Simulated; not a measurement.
# HfSi2 (AlB2 type): a single-point run

The task is a single-point run on HfSi2 (AlB2 type). The structure is shown as the input types it.

Program: an electronic-structure code. Level of theory: DFT PBE, scalar-relativistic, plane waves, PAW. These are calculated values, not measurements.

## (1) Starting point

It takes space group P6/mmm (No. 191, hexagonal). The conventional cell has a = 4.061 Å, b = 4.061 Å, c = 3.452 Å, α = 90.00°, β = 90.00°, γ = 120.00°. Around Hf (site symmetry 6/mmm) lie 12 Si at 2.91 Å. Si (site symmetry -6m2) is surrounded by 3 Si at 2.34 Å and 6 Hf at 2.91 Å.

Coordinates:

```xyz
3
Lattice="4.0614 0.0000 0.0000 -2.0307 3.5173 0.0000 0.0000 0.0000 3.4520" Properties=species:S:1:pos:R:3 pbc="T T T"
Hf    0.0000    0.0000    0.0000
Si    0.0000    2.3448    1.7260
Si    2.0307    1.1724    1.7260
```

## (2) The calculation

input.yaml reads:

```yaml
crystal:
  lattice:
    - [4.06138394881, 0.0, 0.0]
    - [-2.030691974405, 3.517261674192, 0.0]
    - [0.0, 0.0, 3.4519646055]
  atoms:
    - { symbol: Hf, position: [0.0, 0.0, 0.0], spin: 2.0 }
    - { symbol: Si, position: [0.3333333333333, 0.6666666666667, 0.5] }
    - { symbol: Si, position: [0.6666666666667, 0.3333333333333, 0.5] }
basis:
  ecutwfc: 420
  ecutrho_ratio: 4
kpoints:
  mp_grid: { grid: [10, 10, 8] }
hamiltonian:
  xc: pbe
scf:
  occupations: { method: gaussian, width: 0.05 }
  max_iter: 60
output:
  forces: true
  stress: true
```

Started as:

```console
dft run input.yaml --threads 2 --pin off --max-ram 2662MiB --backend cpu --events-out ev --progress --plain --runs-dir out
```

Standard output:

```text
Error: inconsistent input (magnetization.spin_polarized): false but per-atom `spin:`, `per_species`, `initial_magnetization`, `magnetic_field`, or `spin_locking` is set
```

It took 0.03 s on 2 threads of Arm Neoverse V1, shared host; peak memory 0.03 GiB.

## (3) Reading the log

Nothing was computed: the input was turned down at the start. It says: «inconsistent input (magnetization.spin_polarized): false but per-atom `spin:`, `per_species`, `initial_magnetization`, `magnetic_field`, or `spin_locking` is set»

Moments need two spin channels, and the input asks for one.

Fix: switch spin polarisation on, or remove the moments.

## (4) Again, with the input mended

Other changes include scf.max_iter, kpoints.band_path, scf.n_extra_bands, output requests.

input.yaml reads:

```yaml
crystal:
  lattice:
    - [4.0613839488, 0.0, 0.0]
    - [-2.0306919744, 3.5172616742, 0.0]
    - [0.0, 0.0, 3.4519646055]
  atoms:
    - { symbol: Hf, position: [0.0, 0.0, 0.0] }
    - { symbol: Si, position: [0.3333333333, 0.6666666667, 0.5] }
    - { symbol: Si, position: [0.6666666667, 0.3333333333, 0.5] }
basis:
  ecutwfc: 420
  ecutrho_ratio: 4
kpoints:
  mp_grid: { grid: [10, 10, 8] }
  band_path:
    path:
      - [[0.0, 0.0, 0.0], [0.5, 0.0, 0.0], [0.33333333, 0.33333333, 0.0], [0.0, 0.0, 0.0], [0.0, 0.0, 0.5], [0.5, 0.0, 0.5], [0.33333333, 0.33333333, 0.5], [0.0, 0.0, 0.5]]
      - [[0.5, 0.0, 0.5], [0.5, 0.0, 0.0]]
      - [[0.33333333, 0.33333333, 0.5], [0.33333333, 0.33333333, 0.0]]
    npoints: 14
hamiltonian:
  xc: pbe
scf:
  occupations: { method: gaussian, width: 0.05 }
  n_extra_bands: 12
output:
  forces: true
  stress: true
  eigenvalues: true
  populations: true
  dos: { projected: true, de: 0.02, nscf_kmesh: { grid: [15, 15, 12] } }
  bader: true
  write_density: true
  write_potential: true
  elf: true
  volumetric_format: npy
```

Started as:

```console
dft run input.yaml --threads 2 --pin off --max-ram 2662MiB --backend cpu --events-out ev --progress --plain --runs-dir out
```

From the output:

```text
[...]
Basis set: ecut = 420 eV, 947 PW (Γ), exchange–correlation on 60×60×48 points (8 copies of the dense FFT grid, shifted against one another)
[...]
k-points: 70 of 800
[...]
SCF iter   1: F=—  HF=-16993.445706 eV  |F-HF|=—  |Δ(HF+E_count)|=         —  Δρ=3.98e-3  dr2=1.34e-2  ethr=1.77e-3  ⟨swp⟩=5.1  Hψ=8861  notcnv=0  defer=41
preconditioner: auto → Kerker (q_TF=auto, 2.564 Å⁻¹)  [metal: Δε(μ)=0.014 eV  Ē_g=15.208 eV  σ=0.050 eV  W_gap=0.16  n_scr=20 (ndim 8)  ℏωp=27.0 eV  f_vac=0.000  D(μ)=1.92/eV (n_scr^D=20)]
SCF iter   2: F=—  HF=-16993.443576 eV  |F-HF|=—  |Δ(HF+E_count)|=   2.13e-3  Δρ=2.46e-3  dr2=5.02e-3  ethr=3.94e-5  ⟨swp⟩=1.1  Hψ=2595  notcnv=0  defer=233
[...]
SCF iter   6: F=—  HF=-16993.442101 eV  |F-HF|=—  |Δ(HF+E_count)|=   2.64e-6  Δρ=2.09e-5  dr2=2.77e-7  ethr=4.05e-8  ⟨swp⟩=2.0  Hψ=2086  notcnv=0  defer=233
SCF iter   7: F=-16993.442101 eV  HF=-16993.442101 eV  |F-HF|=6.76e-9  |Δ(HF+E_count)|=   2.06e-8  Δρ=5.38e-6  dr2=1.70e-8  ethr=2.94e-10  ⟨swp⟩=11.5  Hψ=13548  notcnv=0
[...]
SCF converged after 7 iterations
Free energy (F): -16993.442101 eV
[...]
E sigma→0 (E₀):  -16993.440830 eV
[...]
Fermi energy:    15.680378 eV
[...]
  P = ⅓ Tr σ = 0.0018 GPa (0.018 kbar)
[...]
```

It took 17 s on 2 threads of Arm Neoverse V1, shared host; peak memory 0.41 GiB.

Density in a lattice plane of the grid's cell (edges 4.06 and 4.06 Å, at 0.500 of the third edge), which holds Si.

Ten even steps from '0' (0.06 e/Å³) to '9' (0.48 e/Å³):
```
222234567899998754332222
222345678999998654332222
233456788888888654332222
334567776556787654333333
445677642224677654433333
567886410024788765544445
678875200136888766666666
899974211368998877777777
999975434689999988888899
999987667999999976678999
999888888999998643457999
877777777889986311247999
666666666788863100257887
554444556788742001468876
433333445677642224677654
333333345678765567776543
222223345688888888765433
222223345689999987654322
222223345789999876543222
222223456789998765432222
```
Columns run along the first of these edges and rows up along the second, over one cell in 24 and 20 even steps from the bottom left corner. Atoms in the plane (fractional): Si at (0.33, 0.67), Si at (0.67, 0.33).

ELF in the same plane.

Ten even steps from '0' (0.25) to '9' (0.74):
```
011234678999999875432110
112346788888888865432111
223567776555678775432211
345677642112467775433223
456775300000357765544444
678863003201368876655556
788741025102688877777777
999741011026899888777888
999741001368999987667899
999753335799999753335799
999876678999986310014799
988877788899862011014799
777777777888620152014788
665555667886310230036887
444444556775300000357765
332233457776421124677654
211223457787655567776532
111123456888888888764321
001123457899999987643211
001123467899999876432110
```
Columns run along the first of these edges and rows up along the second, over one cell in 24 and 20 even steps from the bottom left corner. Atoms in the plane (fractional): Si at (0.33, 0.67), Si at (0.67, 0.33).

Both are smooth fields of the valence electrons: close to the nuclei they are not physical.

Outside the cores ELF peaks at 0.74 on the Si–Si line, 1.0 Å from Si; 0.73 beside Si, off the lines to its neighbours, 1.0 Å from Si.

## (5) Results

| quantity | value |
| --- | --- |
| first try | refused |
| cause | moments without spin polarisation |
| second try | converged, 7 SCF cycles |
| energy (zero set by the potentials) | -16993.4421 eV |
| pressure | 0.00 GPa |
| gap on the mesh | none (metal on this mesh) |
| largest force | 0.000 eV/Å |

What this shows: The second try converges in 7 SCF cycles.
